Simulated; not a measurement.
Theory: DFT PBE, scalar-relativistic, plane waves, PAW. All cells share a 420 eV cutoff and Γ-centred k meshes spaced at most about 0.3 Å⁻¹ (about 0.25 or finer for metals, 2π included). No spin polarisation.

Each guess is relaxed in cell and atoms at zero pressure, on a coarse mesh first where it starts far from rest and then on a converged one. The steps can't lower the symmetry of the start, but it can rise. Energies are static (0 K, no zero-point motion).

Two unrelaxed guesses for Ca₃SiS:

A.

```
CELL_PARAMETERS angstrom
4.49593 0.00000 0.00000
0.00000 4.49593 0.00000
0.00000 0.00000 4.78500
ATOMIC_POSITIONS crystal
Ca 0.50000 0.50000 0.11300
Ca 0.50000 0.00000 0.61500
Ca 0.00000 0.50000 0.61500
Si 0.50000 0.50000 0.53820
S 0.00000 0.00000 0.00000
```

B.

```
CELL_PARAMETERS angstrom
4.20180 0.00000 0.00000
0.00000 4.20180 0.00000
0.00000 0.00000 6.80249
ATOMIC_POSITIONS crystal
Ca 0.00000 0.00000 0.00000
Ca 0.50000 0.50000 0.29530
Ca 0.50000 0.50000 0.70470
Si 0.50000 0.50000 0.00000
S 0.00000 0.00000 0.50000
```

Problem. Do they relax into the same structure? If not, which is lower?

Solution. No. B ends lower, by 37 meV/atom. A: P4mm at 19.3 Å³/atom → P4mm at 35.5 Å³/atom; B: P4/mmm at 24.0 Å³/atom → P4/mmm at 28.0 Å³/atom. Counting S or Si atoms around Ca (for each partner element, those within 1.25 times its shortest distance or 1.15 times the sum of covalent radii, where it is the nearest in units of that sum or under 1.3; a plus sign parts groups by distance over the sum of covalent radii; a slash parts the counts of unlike sites), the end of A has Ca 2/4 and the end of B has Ca 4/1+4. End of A. Conventional cell: a = 5.517 Å, c = 5.824 Å. Around Ca on a site of symmetry 4mm lie 1 Si at 2.77 Å and 1 Si at 3.05 Å; Si is surrounded by 5 Ca at 2.77–2.81 Å and 1 Ca at 3.05 Å; around S lie 4 Ca at 2.98 Å; 1 more site not described. End of B. Conventional cell: a = 4.002 Å, c = 8.749 Å. Ca on a site of symmetry 4/mmm has 4 Si at 2.83 Å; Si has 6 Ca at 2.79–2.83 Å; S has 8 Ca at 3.24 Å; 1 more site not described.

Ends held by symmetry can be saddle points. Neither end is the lowest form computed: that has space group Pm (No. 6) and lies 138 meV/atom below the better end. A magnetic state wasn't ruled out in cells without spin, among them P4/mmm. Some types were kept out of the candidates beforehand, so the set may lack a known form.
